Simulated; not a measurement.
# LaN in the WC-type structure

Computed with an electronic-structure code (plane waves, PAW, 420 eV cutoff): PBE, scalar-relativistic, no spin polarisation, Γ-centred 12×12×10 mesh, 0.05 eV Gaussian smearing; PAW files: the program's generated set soft_2.

```xyz
2
Lattice="3.5670 0.0000 0.0000 -1.7835 3.0891 0.0000 0.0000 0.0000 3.2476" Properties=species:S:1:pos:R:3 pbc="T T T"
La    0.0000    0.0000    0.0000
N     1.7835    1.0297    1.6238
```

This is a trial structure; measured cells of the compound in the Crystallography Open Database are in space group Fm-3m (rock salt).

The cell is relaxed to zero pressure at this level.

Path: Γ–M–K–Γ–A–L–H–A | L–M | H–K, with Γ = (0.000, 0.000, 0.000), M = (0.500, 0.000, 0.000), K = (0.333, 0.333, 0.000), A = (0.000, 0.000, 0.500), L = (0.500, 0.000, 0.500), H = (0.333, 0.333, 0.500) in reciprocal vectors of the calculation's cell.

Q: Is it a metal or an insulator, and if it has a gap, where are the band edges on this path?

A: A metal: bands cross the Fermi level.

Levels between -6 and 5 eV from the Fermi level at the path's named points:
```tsv
point	below E_F (eV)	above E_F (eV)
Γ	-1.64 -1.64 -0.29	0.00 1.76 3.06 3.06 3.35 3.35 3.70 4.07 4.64
M	-2.64 -1.36 -0.50	0.21 2.81 2.93 3.35 3.42 3.60 3.74 3.83
K	-2.27 -1.44 -1.07	1.93 2.24 2.59 3.35 3.48 3.71 3.81 3.97 4.27
A	-3.29 -1.42 -1.42	2.20 2.88 3.10 3.10 3.20 3.20 3.71 3.73 3.73
L	-2.55 -2.33 -1.91	2.92 3.06 3.10 3.26 3.43 3.52 3.72 4.12
H	-3.91 -1.68	0.17 2.82 2.86 2.99 3.13 3.45 3.52 3.54 4.21
```

Formal charges La³⁺, N³⁻ balance and leave closed shells on every ion, yet the run finds no gap: the anions' valence bands overlap the cations' empty bands by 0.3 eV on the mesh. Semilocal functionals make gaps too small, by up to about 1 eV in such compounds, so the real crystal may have a narrow gap or be a semimetal.

Cost: 13 s on 2 threads of Arm Neoverse V2, on a shared host, peak memory 0.39 GiB.

Scalar-relativistic only: spin–orbit splittings of the heavy atoms' levels are missing.
